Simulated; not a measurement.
Notes on NbSF

```
CELL_PARAMETERS angstrom
3.65187 0.04197 -0.12725
0.04197 3.42110 0.05047
-0.22262 0.08830 6.12241
ATOMIC_POSITIONS crystal
S 0.23877 0.24256 0.65762
S 0.75162 0.76799 0.35729
Nb 0.24565 0.26555 0.23199
Nb 0.74710 0.75245 0.76719
F 0.75352 0.25995 0.99789
F 0.24760 0.75758 0.99581
```

Method: PBE, no spin polarisation; PAW, plane waves to 420 eV, 5×5×3 (shifted by 0, 0.5, 0.5 steps) mesh, fermi-dirac occupations (width 0.0756 eV), atoms fixed.

(1) What does the stress say?

(2) Give the Bader charges.

(3) Metal or insulator?

(4) Which atom feels the largest force, and which way?

(5) Is it stable against the elements?

(6) Describe some of the short contacts.

Origin: a cell with some sites substituted, so it need not be a known compound. Caveats: many states at the Fermi level without spin polarisation, so a magnetic state may lie lower; correlation that this level lacks may open a gap in such a compound; the k mesh is coarse if the cell is a metal; atoms or cell far from equilibrium.

Results:

(1) The pressure is 13.8 GPa (compression positive), so with the atoms held at these fractions the cell would first expand; the forces are large, so a full relaxation may end otherwise. The principal stresses 6.9, 10.3, 24.3 GPa differ, so its shape would change too.

(2) Bader charges in e: Nb +1.77, S -0.99, F -0.78. In the mean Nb gives up most and S takes most.

(3) It is a metal, with about 6.4 states/eV a cell as the mean within 0.25 eV of the Fermi level, mostly Nb d (83 %).

(4) The largest is on Nb3: 3.53 eV/Å, components (0.35, -0.05, 3.51). It makes 131° with the line to a nearest neighbour, F6 at 2.19 Å.

(5) -1.14 eV an atom against the elements' usual phases (free molecules for gases, crystals otherwise, with no correction for O₂ or N₂), so it is bound against them; other compounds may still compete. Relaxing would lower it.

(6) Nb–F at 2.17 Å: least valence density 0.48 e/Å³ and ELF 0.13 there. F–F at 2.46 Å: least valence density 0.16 e/Å³ and ELF 0.05 there. S–Nb at 2.51 Å: least valence density 0.50 e/Å³ and ELF 0.36 there. These are pseudo-fields; inside the PAW spheres they differ from the all-electron ones.

The run behind this (6 atoms in its input) took 46 s (wall time) on 2 threads (processor not recorded). The program was a development build.
